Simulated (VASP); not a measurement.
# CaSe in VASP: work function with r2SCAN

Aim: the work function of CaSe with r2SCAN.

All numbers are computed with VASP 6.6.1; they aren't measurements. Logs are shortened: lines on timing, memory, paths and dates and some standing lists are left out, and cuts for length are marked.

### Step 1. Starting point

The cell holds a slab with vacuum, 8 atoms: a = 4.203 Å, b = 4.203 Å, c = 22.916 Å, α = 90.00°, β = 90.00°, γ = 90.00°.

The cell was built by a generator and needn't be a form met in nature.

### Step 2. Work function, r2SCAN

INCAR

```
PREC     = Accurate       # precision mode
ENCUT    = 520            # plane-wave cutoff, eV
EDIFF    = 1E-6           # SCF threshold, eV
ISMEAR   = 0              # smearing method
SIGMA    = 0.03           # smearing width, eV
LREAL    = False          # projectors in reciprocal space
LASPH    = True           # aspherical terms in the spheres
NELM     = 100            # most SCF steps
ALGO     = Normal         # electronic algorithm
ISIF     = 2              # what is computed and relaxed
LWAVE    = False          # write WAVECAR
LCHARG   = True           # write CHGCAR
LDIPOL   = True         
IDIPOL   = 3            
DIPOL    = 0.5 0.5 0.500
METAGGA  = R2SCAN         # meta-GGA
LMIXTAU  = True         
LVHAR    = True         
LVACPOTAV= True         
KPAR     = 2
```

KPOINTS

```
regular mesh
0
Gamma
  6 6 1
```

POSCAR

```
CaSe                                    
1.0
    4.2029578100      0.0000000000      0.0000000000
    0.0000000000      4.2029578100      0.0000000000
    0.0000000000      0.0000000000     22.9158200000
  Ca              Se            
     4     4
Direct
     0.0000000000000000    0.0000000000000000    0.3091183973753971
     0.5000000000000000    0.5000000000000000    0.4336867433371503
     0.0000000000000000    0.0000000000000000    0.5663132566628427
     0.5000000000000000    0.5000000000000000    0.6908816026246030
     0.5000000000000000    0.5000000000000000    0.3030837581414816
     0.0000000000000000    0.0000000000000000    0.4359713727606289
     0.5000000000000000    0.5000000000000000    0.5640286272393640
     0.0000000000000000    0.0000000000000000    0.6969162418585184
```

Potentials or basis: VASP PAW PBE potentials, release 64 (Ca_sv, Se).

Run with:

```console
> cat potpaw_PBE.64/Ca_sv/POTCAR potpaw_PBE.64/Se/POTCAR > POTCAR
> mpirun -np 2 vasp_std > vasp.out
```

OUTCAR:

```text
PREC = Accurate
   ENCUT = 520
   EDIFF = 1E-6
   ISMEAR = 0
   LREAL = False
   LASPH = True
   NELM = 100
   ISIF = 2
   METAGGA = R2SCAN

 ion  position               nearest neighbor table
   1  0.000  0.000  0.309-   6 2.91   5 2.98   5 2.98   5 2.98   5 2.98
   2  0.500  0.500  0.434-   6 2.97   6 2.97   6 2.97   6 2.97
   3  0.000  0.000  0.566-   7 2.97   7 2.97   7 2.97   7 2.97
   4  0.500  0.500  0.691-   7 2.91   8 2.98   8 2.98   8 2.98   8 2.98
   5  0.500  0.500  0.303-   1 2.98   1 2.98   1 2.98   1 2.98
   6  0.000  0.000  0.436-   1 2.91   2 2.97   2 2.97   2 2.97   2 2.97
   7  0.500  0.500  0.564-   4 2.91   3 2.97   3 2.97   3 2.97   3 2.97
   8  0.000  0.000  0.697-   4 2.98   4 2.98   4 2.98   4 2.98

  LATTYP: Found a simple tetragonal cell.
 ALAT       =     4.2029578100
 C/A-ratio  =     5.4523078831

  Lattice vectors:

 A1 = (   4.2029578100,   0.0000000000,   0.0000000000)
 A2 = (   0.0000000000,   4.2029578100,   0.0000000000)
 A3 = (   0.0000000000,   0.0000000000,  22.9158200000)

Analysis of symmetry for initial positions (statically):
=====================================================================
 Subroutine PRICEL returns:
 Original cell was already a primitive cell.

 Routine SETGRP: Setting up the symmetry group for a
 simple tetragonal supercell.

 Subroutine GETGRP returns: Found 16 space group operations
 (whereof  8 operations were pure point group operations)
 out of a pool of 16 trial point group operations.

The static configuration has the point symmetry C_4v.
 The point group associated with its full space group is D_4h.

Analysis of symmetry for dynamics (positions and initial velocities):
=====================================================================
 Subroutine PRICEL returns:
 Original cell was already a primitive cell.

 Routine SETGRP: Setting up the symmetry group for a
 simple tetragonal supercell.

 Subroutine GETGRP returns: Found 16 space group operations
 (whereof  8 operations were pure point group operations)
 out of a pool of 16 trial point group operations.

The dynamic configuration has the point symmetry C_4v.
 The point group associated with its full space group is D_4h.

 Subroutine INISYM returns: Found 16 space group operations
 (whereof  8 operations are pure point group operations),
 and found     1 'primitive' translations

----------------------------------------------------------------------------------------

                                     Primitive cell

  volume of cell :     404.8046

  direct lattice vectors                    reciprocal lattice vectors
     4.202957810  0.000000000  0.000000000     0.237927680  0.000000000  0.000000000
     0.000000000  4.202957810  0.000000000     0.000000000  0.237927680  0.000000000
     0.000000000  0.000000000 22.915820000     0.000000000  0.000000000  0.043637976

  length of vectors
     4.202957810  4.202957810 22.915820000     0.237927680  0.237927680  0.043637976

  position of ions in fractional coordinates (direct lattice)
     0.000000000  0.000000000  0.309118397
     0.500000000  0.500000000  0.433686743
     0.000000000  0.000000000  0.566313257
     0.500000000  0.500000000  0.690881603
     0.500000000  0.500000000  0.303083758
     0.000000000  0.000000000  0.435971373
     0.500000000  0.500000000  0.564028627
     0.000000000  0.000000000  0.696916242

  ion indices of the primitive-cell ions
   primitive index   ion index
                 1           1
                 2           2
                 3           3
                 4           4
                 5           5
                 6           6
                 7           7
                 8           8

----------------------------------------------------------------------------------------

 KPOINTS: regular mesh

Automatic generation of k-mesh.
 Grid dimensions read from file:
 generate k-points for:    6    6    1

 Generating k-lattice:

  Cartesian coordinates                     Fractional coordinates (reciprocal lattice)
     0.039654613  0.000000000  0.000000000     0.166666667  0.000000000  0.000000000
     0.000000000  0.039654613  0.000000000     0.000000000  0.166666667  0.000000000
     0.000000000  0.000000000  0.043637976     0.000000000  0.000000000  1.000000000

  Length of vectors
     0.039654613  0.039654613  0.043637976

  Shift w.r.t. Gamma in fractional coordinates (k-lattice)
     0.000000000  0.000000000  0.000000000

 Subroutine IBZKPT returns following result:
 ===========================================

 Found     10 irreducible k-points:

 Following reciprocal coordinates:
            Coordinates               Weight
  0.000000  0.000000  0.000000      1.000000
  0.166667  0.000000  0.000000      4.000000
  0.333333  0.000000  0.000000      4.000000
  0.500000  0.000000  0.000000      2.000000
  0.166667  0.166667  0.000000      4.000000
  0.333333  0.166667  0.000000      8.000000
  0.500000  0.166667  0.000000      4.000000
  0.333333  0.333333  0.000000      4.000000
  0.500000  0.333333  0.000000      4.000000
  0.500000  0.500000  0.000000      1.000000
   k-points           NKPTS =     10   k-points in BZ     NKDIM =     10   number of bands    NBANDS=     38
   number of dos      NEDOS =    301   number of ions     NIONS =      8
   total plane-waves  NPLWV = 184320
   dimension x,y,z NGX =    32 NGY =   32 NGZ =  180
   dimension x,y,z NGXF=    64 NGYF=   64 NGZF=  360
   ions per type =               4   4
   NGX,Y,Z   is equivalent  to a cutoff of  12.66, 12.66, 13.06 a.u.
   NGXF,Y,Z  is equivalent  to a cutoff of  25.31, 25.31, 26.12 a.u.
 SYSTEM =  unknown system
   PREC   = accura    normal or accurate (medium, high low for compatibility)
   ISTART =      0    job   : 0-new  1-cont  2-samecut
   ICHARG =      2    charge: 1-file 2-atom 10-const
   ISPIN  =      1    spin polarized calculation?
   LNONCOLLINEAR =      F non collinear calculations
   LSORBIT =      F    spin-orbit coupling
   LASPH  =      T    aspherical Exc in radial PAW
   ENCUT  =  520.0 eV  38.22 Ry    6.18 a.u.   7.81  7.81 42.61*2*pi/ulx,y,z
   NELM   =    100;   NELMIN=  2; NELMDL= -5     # of ELM steps
   EDIFF  = 0.1E-05   stopping-criterion for ELM
   LREAL  =      F    real-space projection
   EDIFFG = 0.1E-04   stopping-criterion for IOM
   NSW    =      0    number of steps for IOM
   IBRION =     -1    ionic relax: 0-MD 1-quasi-New 2-CG
   NFREE  =      0    steps in history (QN), initial steepest desc. (CG)
   ISIF   =      2    stress and relaxation
   ISYM   =      2    0-nonsym 1-usesym 2-fastsym
   POTIM  = 0.5000    time-step for ionic-motion
   TEBEG  =    0.0;   TEEND  =   0.0 temperature during run
   PSTRESS=    0.0 pullay stress
   NELECT =      64.0000    total number of electrons
   NUPDOWN=      -1.0000    fix difference up-down
   EMIN   =  10.00;   EMAX   =-10.00  energy-range for DOS
   EFERMI =   0.00;   METHOD = LEGACY
   ISMEAR =     0;   SIGMA  =   0.03  broadening in eV -4-tet -1-fermi 0-gaus
   EFERMI_NEDOS =   21; number of points for ismear=-14 and -15
   IALGO  =     38    algorithm
   IMIX   =      4    mixing-type and parameters
     AMIX     =   0.40;   BMIX     =  1.00
     AMIX_MAG =   1.60;   BMIX_MAG =  1.00
  volume/ion in A,a.u.               =      50.60       341.47
  Fermi-wavevector in a.u.,A,eV,Ry     =   0.885224  1.672830 10.661809  0.783621
  Thomas-Fermi vector in A             =   2.006229
   LORBIT       =      0    0 simple, 1 ext, 2 COOP (PROOUT), +10 PAW based schemes
   METAGGA = R2SCAN    functional components
   LHFCALC =     F    Hartree Fock is set to
   AEXX    =    0.0000 exact exchange contribution
   IVDW    =     0    specifies the selected vdW correction
   LEPSILON=     F    determine dielectric tensor
   LRPA    =     F    only Hartree local field effects (RPA)
 non-spin polarized calculation
 Gauss-broadening in eV      SIGMA  =   0.03
  energy-cutoff  :      520.00
  volume of cell :      404.80
 maximum number of plane-waves:     10932
 NGX is ok and might be reduce to    32
   NGX = 15   NGY = 15   NGZ = 85

 number of electron      63.9999997 magnetization

 dipolmoment           0.000000      0.000000      0.000000 electrons x Angstroem

 Free energy of the ion-electron system (eV)
  ---------------------------------------------------
  ext. energy  EPLUGINS =         0.00000000
  ---------------------------------------------------
  free energy    TOTEN  =      -102.93300826 eV

  energy without entropy =     -102.93300826  energy(sigma->0) =     -102.93300826

 E-fermi :  -1.1420     XC(G=0):  -5.3867

 val. band max:       -1.3456685696   @ k =   0.0000   0.0000   0.0000
 cond. band min:       1.3400414876   @ k =   0.0000   0.0000   0.0000
 fundamental gap:      2.6857100572
 Fermi energy:        -1.1420016229

 k-point     1 :       0.0000    0.0000    0.0000
  band No.  band energies     occupation
      1     -42.9253      2.00000
      2     -42.9253      2.00000
      3     -42.6212      2.00000
      4     -42.6176      2.00000
      5     -23.1412      2.00000
      6     -23.1409      2.00000
[... 30 lines left out ...]
     37       2.7450      0.00000
     38       2.7836      0.00000

 k-point     2 :       0.1667    0.0000    0.0000
  band No.  band energies     occupation
      1     -42.9248      2.00000
      2     -42.9248      2.00000
      3     -42.6204      2.00000
      4     -42.6174      2.00000
      5     -23.1405      2.00000
      6     -23.1402      2.00000
[... 30 lines left out ...]
     37       2.9288      0.00000
     38       3.1296      0.00000

 k-point     3 :       0.3333    0.0000    0.0000
  band No.  band energies     occupation
      1     -42.9238      2.00000
      2     -42.9238      2.00000
      3     -42.6187      2.00000
      4     -42.6170      2.00000
      5     -23.1393      2.00000
      6     -23.1390      2.00000
[... 30 lines left out ...]
     37       3.6687      0.00000
     38       3.6892      0.00000

 k-point     4 :       0.5000    0.0000    0.0000
  band No.  band energies     occupation
      1     -42.9233      2.00000
      2     -42.9233      2.00000
      3     -42.6173      2.00000
      4     -42.6173      2.00000
      5     -23.1386      2.00000
      6     -23.1386      2.00000
[... 30 lines left out ...]
     37       4.2008      0.00000
     38       4.2386      0.00000
[... 129 lines left out ...]
      4     -42.6159      2.00000
      5     -23.1355      2.00000
      6     -23.1354      2.00000
[... 30 lines left out ...]
     37       3.7465      0.00000
     38       3.9817      0.00000

 k-point     9 :       0.5000    0.3333    0.0000
  band No.  band energies     occupation
      1     -42.9218      2.00000
      2     -42.9218      2.00000
      3     -42.6158      2.00000
      4     -42.6158      2.00000
      5     -23.1343      2.00000
      6     -23.1343      2.00000
[... 30 lines left out ...]
     37       3.9994      0.00000
     38       3.9994      0.00000

 k-point    10 :       0.5000    0.5000    0.0000
  band No.  band energies     occupation
      1     -42.9213      2.00000
      2     -42.9213      2.00000
      3     -42.6153      2.00000
      4     -42.6153      2.00000
      5     -23.1329      2.00000
      6     -23.1329      2.00000
[... 30 lines left out ...]
     37       4.1136      0.00000
     38       4.1484      0.00000

------------------------ aborting loop because EDIFF is reached ----------------------------------------

  FORCE on cell =-STRESS in cart. coord.  units (eV):
  Direction    XX          YY          ZZ          XY          YZ          ZX
  --------------------------------------------------------------------------------------
  -------------------------------------------------------------------------------------
  Total       -2.0793042     -2.0793042     -0.0795100      0.0000000      0.0000000      0.0000000
  in kB       -8.2296840     -8.2296840     -0.3146928      0.0000000      0.0000000      0.0000000
  external PRESSURE =      -5.5913536 kB  Pullay stress =       0.0000000 kB

 VOLUME and BASIS-vectors are now :
 -----------------------------------------------------------------------------
  energy-cutoff  :      520.00
  volume of cell :      404.80
      direct lattice vectors                 reciprocal lattice vectors
     4.202957810  0.000000000  0.000000000     0.237927680  0.000000000  0.000000000
     0.000000000  4.202957810  0.000000000     0.000000000  0.237927680  0.000000000
     0.000000000  0.000000000 22.915820000     0.000000000  0.000000000  0.043637976

 POSITION                                       TOTAL-FORCE (eV/Angst)
 -----------------------------------------------------------------------------------
      0.00000      0.00000      7.08370        -0.000000      0.000000      0.006398
      2.10148      2.10148      9.93829         0.000000     -0.000000      0.009805
      0.00000      0.00000     12.97753         0.000000     -0.000000     -0.009805
      2.10148      2.10148     15.83212        -0.000000      0.000000     -0.006398
      2.10148      2.10148      6.94541         0.000000      0.000000      0.004997
      0.00000      0.00000      9.99064        -0.000000      0.000000      0.001369
      2.10148      2.10148     12.92518         0.000000      0.000000     -0.001369
      0.00000      0.00000     15.97041         0.000000      0.000000     -0.004997
 -----------------------------------------------------------------------------------
    total drift:                                0.000000     -0.000000      0.000000

  FREE ENERGIE OF THE ION-ELECTRON SYSTEM (eV)
  ---------------------------------------------------
  free  energy   TOTEN  =      -102.9330082625 eV

  energy  without entropy=     -102.9330082625  energy(sigma->0) =     -102.93300826

 vacuum level on the upper side and lower side of the slab         3.677         3.677
```

It took 19 min on 2 MPI ranks of Intel Xeon 6975P-C (Granite Rapids), shared host; peak memory 0.54 GiB.

What came out:

| Item | Value |
| --- | --- |
| Free energy | -102.9330 eV |
| Largest force | 0.010 eV/Å |
| Band gap on the k mesh | 2.69 eV, direct |
| Ionisation potential of the upper face | 5.02 eV |

Forces in eV/Å, atoms in the order of the input:
```
Ca   0.000  0.000  0.006
Ca   0.000  0.000  0.010
Ca   0.000  0.000 -0.010
Ca   0.000  0.000 -0.006
Se   0.000  0.000  0.005
Se   0.000  0.000  0.001
Se   0.000  0.000 -0.001
Se   0.000  0.000 -0.005
```

Caveat: the PAW data sets were made with another functional, which shifts forces and pressure a little.
